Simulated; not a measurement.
# Eu (sc type): a single-point run

Wanted: a converged single-point run for Eu (sc type), and a check of what comes out.

Program: an electronic-structure code. Level of theory: DFT, LDA, all-electron LAPW, scalar-relativistic. These are calculated values, not measurements.

3 further runs of the same task are left out: 3 that didn't finish. Runs told in other sessions of the task aren't counted.

**1. The starting structure**

It takes space group Pm-3m (No. 221, cubic). Conventional cell: a = 2.464 Å, b = 2.464 Å, c = 2.464 Å, α = 90.00°, β = 90.00°, γ = 90.00°. Eu (site symmetry m-3m) has 6 Eu at 2.46 Å in its first shell of neighbours.

Structure file:

```cif
data_structure
_symmetry_space_group_name_H-M 'P 1'
_symmetry_Int_Tables_number 1
_cell_length_a 2.4643
_cell_length_b 2.4643
_cell_length_c 2.4643
_cell_angle_alpha 90.000
_cell_angle_beta 90.000
_cell_angle_gamma 90.000
_cell_volume 14.96
loop_
_atom_site_label
_atom_site_type_symbol
_atom_site_fract_x
_atom_site_fract_y
_atom_site_fract_z
_atom_site_occupancy
Eu1 Eu 0.00000 0.00000 0.00000 1
```

**2. The run**

input.yaml reads:

```yaml
crystal:
  lattice:
    - [2.46428013, 0.0, 0.0]
    - [0.0, 2.46428013, 0.0]
    - [0.0, 0.0, 2.46428013]
  atoms:
    - { symbol: Eu, position: [0.0, 0.0, 0.0], spin: 7.0 }
magnetization:
  spin_polarized: true
kpoints:
  mp_grid: { grid: [11, 11, 11] }
  band_path:
    path:
      - [0.0, 0.0, 0.0]
      - [0.0, 0.5, 0.0]
      - [0.5, 0.5, 0.0]
      - [0.0, 0.0, 0.0]
      - [0.5, 0.5, 0.5]
      - [0.0, 0.5, 0.0]
      - [0.5, 0.5, 0.5]
      - [0.5, 0.5, 0.0]
    npoints: 8
scf:
  occupations: { method: fermi_dirac, width: 0.05 }
  max_iter: 60
hamiltonian:
  xc: lda
  pseudopotentials: { kind: all_electron, lapw: { basis_error: 0.001 } }
output:
  forces: true
  stress: true
  eigenvalues: true
  populations: true
```

Started as:

```
dft run input.yaml --threads 1 --pin off --max-ram 3072MiB --backend cpu --events-out ev --progress --plain --runs-dir out
```

**Question.** How will this run end, and is anything wrong with its input?

The run converged and reported no error. It gives a pressure of 79 GPa, which is large; a structure far from rest gives such values too, whatever the setting.

All distances are much too short, so cores begin to overlap. The shortest distance in the input is 2.46 Å.

Remedy: use the intended lattice or bond lengths.

Time and hardware: of two timed runs behind this, the shorter took 34 s of wall time and the longer 54 s, on one thread of Intel Xeon Platinum 8259CL (Skylake/Cascade Lake). The hosts were shared, so the times are rough. The program was a development build.
